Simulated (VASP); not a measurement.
# Si8H in VASP: relaxation of the atoms with PBE

Aim: the relaxation of the atoms of Si8H with PBE.

All numbers are computed with VASP 6.6.1; they aren't measurements. Logs are shortened: lines on timing, memory, paths and dates and some standing lists are left out, and cuts for length are marked.

## 1. Starting point

The cell holds a slab with vacuum, 9 atoms: a = 3.867 Å, b = 3.867 Å, c = 30.480 Å, α = 90.00°, β = 90.00°, γ = 120.00°.

The cell was built by a generator and needn't be a form met in nature.

## 2. Relaxation of the atoms, PBE

Contents of INCAR:

```
SYSTEM = Si8H
ALGO = Normal
DIPOL = 0.5 0.5 0.500
EDIFF = 1E-6
EDIFFG = -0.02
ENCUT = 520
GGA = PE
IBRION = 2
IDIPOL = 3
ISIF = 2
ISMEAR = 0
KPAR = 2
LASPH = .TRUE.
LCHARG = .FALSE.
LDIPOL = .TRUE.
LREAL = .FALSE.
LWAVE = .FALSE.
NELM = 120
NSW = 90
PREC = Accurate
SIGMA = 0.05
```

Contents of KPOINTS:

```
k-points
0
G
  10 10 1
  0 0 0
```

Contents of POSCAR:

```
Si8H
1.0
    3.8668983000      0.0000000000      0.0000000000
   -1.9334491000      3.3488322000      0.0000000000
    0.0000000000      0.0000000000     30.4797357100
Si H
8 1
Direct
    0.0000000000      0.0000000000      0.3562782500
    0.6666670000      0.3333330000      0.3821751600
    0.6666670000      0.3333330000      0.4598658900
    0.3333330000      0.6666670000      0.4857628000
    0.3333330000      0.6666670000      0.5634535300
    0.0000000000      0.0000000000      0.5893504400
    0.0000000000      0.0000000000      0.6670378700
    0.6666670000      0.3333330000      0.6929347800
    0.0000000000      0.0000000000      0.3070652200
```

Potentials or basis: VASP PAW PBE potentials, release 64 (Si, H).

On the command line:

```console
cat potpaw_PBE.64/Si/POTCAR potpaw_PBE.64/H/POTCAR > POTCAR
mpirun -np 2 vasp_std > vasp.out
```

OUTCAR:

```text
SYSTEM = Si8H
   EDIFF = 1E-6
   EDIFFG = -0.02
   ENCUT = 520
   GGA = PE
   IBRION = 2
   ISIF = 2
   ISMEAR = 0
   LASPH = .TRUE.
   LREAL = .FALSE.
   NELM = 120
   NSW = 90
   PREC = Accurate

 ion  position               nearest neighbor table
   1  0.000  0.000  0.356-   9 1.50   2 2.37   2 2.37   2 2.37
   2  0.667  0.333  0.382-   1 2.37   1 2.37   1 2.37   3 2.37
   3  0.667  0.333  0.460-   4 2.37   4 2.37   4 2.37   2 2.37
   4  0.333  0.667  0.486-   3 2.37   3 2.37   3 2.37   5 2.37
   5  0.333  0.667  0.563-   6 2.37   6 2.37   6 2.37   4 2.37
   6  0.000  0.000  0.589-   7 2.37   5 2.37   5 2.37   5 2.37
   7  0.000  0.000  0.667-   6 2.37   8 2.37   8 2.37   8 2.37
   8  0.667  0.333  0.693-   7 2.37   7 2.37   7 2.37
   9  0.000  0.000  0.307-   1 1.50

  LATTYP: Found a hexagonal cell.
 ALAT       =     3.8668983000
 C/A-ratio  =     7.8822180842

  Lattice vectors:

 A1 = (   3.8668983000,   0.0000000000,   0.0000000000)
 A2 = (  -1.9334491000,   3.3488322000,   0.0000000000)
 A3 = (   0.0000000000,   0.0000000000,  30.4797357100)

Analysis of symmetry for initial positions (statically):
=====================================================================
 Subroutine PRICEL returns:
 Original cell was already a primitive cell.

 Routine SETGRP: Setting up the symmetry group for a
 hexagonal supercell.

 Subroutine GETGRP returns: Found  6 space group operations
 (whereof  6 operations were pure point group operations)
 out of a pool of 24 trial point group operations.

The static configuration has the point symmetry C_3v.

Analysis of symmetry for dynamics (positions and initial velocities):
=====================================================================
 Subroutine PRICEL returns:
 Original cell was already a primitive cell.

 Routine SETGRP: Setting up the symmetry group for a
 hexagonal supercell.

 Subroutine GETGRP returns: Found  6 space group operations
 (whereof  6 operations were pure point group operations)
 out of a pool of 24 trial point group operations.

The dynamic configuration has the point symmetry C_3v.

 Subroutine INISYM returns: Found  6 space group operations
 (whereof  6 operations are pure point group operations),
 and found     1 'primitive' translations

----------------------------------------------------------------------------------------

                                     Primitive cell

  volume of cell :     394.7002

  direct lattice vectors                    reciprocal lattice vectors
     3.866898300  0.000000000  0.000000000     0.258605198  0.149305775  0.000000000
    -1.933449100  3.348832200  0.000000000     0.000000000  0.298611558  0.000000000
     0.000000000  0.000000000 30.479735710     0.000000000  0.000000000  0.032808683

  length of vectors
     3.866898300  3.866898308 30.479735710     0.298611558  0.298611558  0.032808683

  position of ions in fractional coordinates (direct lattice)
     0.000000000  0.000000000  0.356278250
     0.666667000  0.333333000  0.382175160
     0.666667000  0.333333000  0.459865890
     0.333333000  0.666667000  0.485762800
     0.333333000  0.666667000  0.563453530
     0.000000000  0.000000000  0.589350440
     0.000000000  0.000000000  0.667037870
     0.666667000  0.333333000  0.692934780
     0.000000000  0.000000000  0.307065220

  ion indices of the primitive-cell ions
   primitive index   ion index
                 1           1
                 2           2
                 3           3
                 4           4
                 5           5
                 6           6
                 7           7
                 8           8
                 9           9

----------------------------------------------------------------------------------------

[... 44 lines left out ...]
   dimension x,y,z NGXF=    60 NGYF=   60 NGZF=  480
   ions per type =               8   1
   NGX,Y,Z   is equivalent  to a cutoff of  12.90, 12.90, 13.09 a.u.
   NGXF,Y,Z  is equivalent  to a cutoff of  25.80, 25.80, 26.18 a.u.
 SYSTEM =  Si8H
   PREC   = accura    normal or accurate (medium, high low for compatibility)
   ISTART =      0    job   : 0-new  1-cont  2-samecut
   ICHARG =      2    charge: 1-file 2-atom 10-const
   ISPIN  =      1    spin polarized calculation?
   LNONCOLLINEAR =      F non collinear calculations
   LSORBIT =      F    spin-orbit coupling
   LASPH  =      T    aspherical Exc in radial PAW
   ENCUT  =  520.0 eV  38.22 Ry    6.18 a.u.   7.19  7.19 56.67*2*pi/ulx,y,z
   NELM   =    120;   NELMIN=  2; NELMDL= -5     # of ELM steps
   EDIFF  = 0.1E-05   stopping-criterion for ELM
   LREAL  =      F    real-space projection
   EDIFFG = -.2E-01   stopping-criterion for IOM
   NSW    =     90    number of steps for IOM
   IBRION =      2    ionic relax: 0-MD 1-quasi-New 2-CG
   NFREE  =      1    steps in history (QN), initial steepest desc. (CG)
   ISIF   =      2    stress and relaxation
   ISYM   =      2    0-nonsym 1-usesym 2-fastsym
   POTIM  = 0.5000    time-step for ionic-motion
   TEBEG  =    0.0;   TEEND  =   0.0 temperature during run
   PSTRESS=    0.0 pullay stress
   NELECT =      33.0000    total number of electrons
   NUPDOWN=      -1.0000    fix difference up-down
   EMIN   =  10.00;   EMAX   =-10.00  energy-range for DOS
   EFERMI =   0.00;   METHOD = LEGACY
   ISMEAR =     0;   SIGMA  =   0.05  broadening in eV -4-tet -1-fermi 0-gaus
   EFERMI_NEDOS =   21; number of points for ismear=-14 and -15
   IALGO  =     38    algorithm
   IMIX   =      4    mixing-type and parameters
     AMIX     =   0.40;   BMIX     =  1.00
     AMIX_MAG =   1.60;   BMIX_MAG =  1.00
  volume/ion in A,a.u.               =      43.86       295.95
  Fermi-wavevector in a.u.,A,eV,Ry     =   0.715853  1.352766  6.972240  0.512445
  Thomas-Fermi vector in A             =   1.804121
   LORBIT       =      0    0 simple, 1 ext, 2 COOP (PROOUT), +10 PAW based schemes
   GGA     = PE    functional components
   LHFCALC =     F    Hartree Fock is set to
   AEXX    =    0.0000 exact exchange contribution
   IVDW    =     0    specifies the selected vdW correction
   LEPSILON=     F    determine dielectric tensor
   LRPA    =     F    only Hartree local field effects (RPA)
 conjugate gradient relaxation of ions
 non-spin polarized calculation
 Gauss-broadening in eV      SIGMA  =   0.05
  energy-cutoff  :      520.00
  volume of cell :      394.70
 maximum number of plane-waves:     10681
 NGX is ok and might be reduce to    30
   NGX = 15   NGY = 15   NGZ =113

 dipolmoment           0.000000      0.000000     -0.044622 electrons x Angstroem

--------------------------------------- Ionic step        1  -------------------------------------------

 number of electron      33.0000003 magnetization

 Free energy of the ion-electron system (eV)
  ---------------------------------------------------
  ext. energy  EPLUGINS =         0.00000000
  ---------------------------------------------------
  free energy    TOTEN  =       -45.35815781 eV

  energy without entropy =      -45.35093642  energy(sigma->0) =      -45.35454712

------------------------ aborting loop because EDIFF is reached ----------------------------------------

  FORCE on cell =-STRESS in cart. coord.  units (eV):
  Direction    XX          YY          ZZ          XY          YZ          ZX
  --------------------------------------------------------------------------------------
  -------------------------------------------------------------------------------------
  Total       -0.2944152     -0.2944152     -0.8034589     -0.0000000      0.0000000      0.0000000
  in kB       -1.1950978     -1.1950979     -3.2614215     -0.0000000      0.0000000      0.0000000
  external PRESSURE =      -1.8838724 kB  Pullay stress =       0.0000000 kB
[... 110 lines left out ...]
  FREE ENERGIE OF THE ION-ELECTRON SYSTEM (eV)
  ---------------------------------------------------
  free  energy   TOTEN  =       -45.4028129352 eV

  energy  without entropy=      -45.3965830385  energy(sigma->0) =      -45.39969799

[... ionic steps 4 to 16 ...]

--------------------------------------- Ionic step       17  -------------------------------------------

 number of electron      33.0000003 magnetization

------------------------ aborting loop because EDIFF is reached ----------------------------------------

 vacuum level on the upper side and lower side of the slab       (xc-potential included)         0.003        -0.217

  FORCE on cell =-STRESS in cart. coord.  units (eV):
  Direction    XX          YY          ZZ          XY          YZ          ZX
  --------------------------------------------------------------------------------------
  -------------------------------------------------------------------------------------
  Total        0.6028445      0.6028445     -0.0346034      0.0000000      0.0000000      0.0000000
  in kB        2.4470820      2.4470821     -0.1404631      0.0000000      0.0000000      0.0000000
  external PRESSURE =       1.5845670 kB  Pullay stress =       0.0000000 kB
[... 73 lines left out ...]
--------------------------------------- Ionic step       19  -------------------------------------------

 number of electron      33.0000003 magnetization

 dipolmoment           0.000000      0.000000      0.016026 electrons x Angstroem

 Free energy of the ion-electron system (eV)
  ---------------------------------------------------
  ext. energy  EPLUGINS =         0.00000000
  ---------------------------------------------------
  free energy    TOTEN  =       -45.42141412 eV

  energy without entropy =      -45.41617386  energy(sigma->0) =      -45.41879399

 E-fermi :  -0.1702     XC(G=0):  -4.3980

 val. band max:       -0.2276333692   @ k =   0.3000   0.2000   0.0000
 cond. band min:      -0.1662886498   @ k =   0.3000   0.0000   0.0000
 fundamental gap:      0.0613447194
 Fermi energy:        -0.1701749165

 k-point     1 :       0.0000    0.0000    0.0000
  band No.  band energies     occupation
      1     -12.1076      2.00000
      2     -11.6832      2.00000
      3     -11.0001      2.00000
      4     -10.2600      2.00000
      5      -6.9196      2.00000
      6      -5.6545      2.00000
[... 325 lines left out ...]
     20       2.3499      0.00000
     21       3.3175      0.00000

------------------------ aborting loop because EDIFF is reached ----------------------------------------

 vacuum level on the upper side and lower side of the slab       (xc-potential included)        -0.007        -0.233

  FORCE on cell =-STRESS in cart. coord.  units (eV):
  Direction    XX          YY          ZZ          XY          YZ          ZX
  --------------------------------------------------------------------------------------
  -------------------------------------------------------------------------------------
  Total        0.6217721      0.6217721     -0.0343597      0.0000000      0.0000000      0.0000000
  in kB        2.5239135      2.5239135     -0.1394737      0.0000000      0.0000000      0.0000000
  external PRESSURE =       1.6361178 kB  Pullay stress =       0.0000000 kB
[... 24 lines left out ...]
  FREE ENERGIE OF THE ION-ELECTRON SYSTEM (eV)
  ---------------------------------------------------
  free  energy   TOTEN  =       -45.4214141162 eV

  energy  without entropy=      -45.4161738593  energy(sigma->0) =      -45.41879399

 reached required accuracy - stopping structural energy minimisation

 vacuum level on the upper side and lower side of the slab         4.331         4.101
```

Run time: 11 min. Hardware: 2 MPI ranks of Intel Xeon Platinum 8488C (Sapphire Rapids), shared host; peak memory 0.56 GiB.

Results:

- Free energy: -45.4214 eV
- Energy gained by relaxing: 7.0 meV/atom
- Ionic steps: 19
- Largest force after relaxing: 0.005 eV/Å
- Band gap on the k mesh: none (metal or under the smearing width)

Forces on the atoms (eV/Å):
```
Si   0.000  0.000  0.000
Si   0.000  0.000  0.003
Si   0.000  0.000  0.003
Si   0.000  0.000 -0.005
Si   0.000  0.000  0.003
Si   0.000  0.000 -0.001
Si   0.000  0.000 -0.002
Si   0.000  0.000  0.001
H    0.000  0.000 -0.002
```

Step by step:
```csv
step,energy change (eV),largest force (eV/Å),pressure (GPa)
1,0.0000,0.7776,-0.19
2,-0.0408,0.4049,-0.16
3,-0.0447,0.2984,-0.14
4,-0.0542,0.1861,-0.06
5,-0.0542,0.2165,-0.05
6,-0.0586,0.0873,-0.03
7,-0.0589,0.0948,-0.02
8,-0.0601,0.0658,0.00
9,-0.0605,0.0912,0.02
10,-0.0615,0.0616,0.04
11,-0.0619,0.0642,0.06
12,-0.0624,0.0398,0.09
13,-0.0625,0.0506,0.10
14,-0.0629,0.0416,0.12
15,-0.0630,0.0516,0.13
16,-0.0632,0.0363,0.15
17,-0.0632,0.0427,0.16
18,-0.0631,0.0655,0.17
19,-0.0633,0.0045,0.16
```

Final structure:
```
Si H
1.0
     3.86690    0.00000    0.00000
    -1.93345    3.34883    0.00000
     0.00000    0.00000   30.47974
Si H
8 1
Direct
  0.00000 0.00000 0.35762
  0.66667 0.33333 0.38258
  0.66667 0.33333 0.46017
  0.33333 0.66667 0.48606
  0.33333 0.66667 0.56396
  0.00000 0.00000 0.58938
  0.00000 0.00000 0.66768
  0.66667 0.33333 0.68821
  0.00000 0.00000 0.30827
```

Levels at points of the mesh, in eV from the Fermi level:
| k point | band 13 | band 14 | band 15 | band 16 | band 17 | band 18 | band 19 | band 20 |
| --- | --- | --- | --- | --- | --- | --- | --- | --- |
| (0.00, 0.00, 0.00) | -0.77 | -0.77 | -0.41 | -0.41 | 0.39 | 1.29 | 1.59 | 1.97 |
| (0.50, 0.00, 0.00) | -2.62 | -2.21 | -2.10 | -1.62 | -0.21 | 0.63 | 1.01 | 1.35 |
